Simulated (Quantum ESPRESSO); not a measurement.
The system is AlCl.

```
Al Cl
1.0
     0.00000    2.84863    2.84863
     2.84863    0.00000    2.84863
     2.84863    2.84863    0.00000
Al Cl
1 1
Direct
  0.50000 0.50000 0.50000
  0.00000 0.00000 0.00000
```

The cell was built by a generator and needn't be a form met in nature.

Base run:

```yaml
Program: Quantum ESPRESSO 7.5
Functional: RPBE
Potentials_or_basis: SG15 PBE 1.2
Cutoff: 1020 eV
Density_cutoff: 4082 eV
k_mesh: 8 × 8 × 8
Occupations: fermi-dirac, width 0.05 eV
Spin: no spin polarisation
```

Its results: pressure 7.7 GPa.

**Question.** The run is repeated on the same cell with these changes: functional from RPBE to PBEsol. What comes out?

**Answer.** Pressure 3.7 GPa.

PBEsol binds more tightly than RPBE, so the same cell stands under less pressure.

Caveats: the potentials were made for another functional, which shifts forces and pressure; this potential file gives levels or pressures that part from those of other sets.

Not every run made on this cell is shown here.

Wall time of the runs with 2 atoms in the input: PBEsol band structure, 55 s; RPBE band structure, 56 s. They ran on one thread of Arm Neoverse V2. This isn't a like-for-like benchmark. The hosts were shared with other jobs.
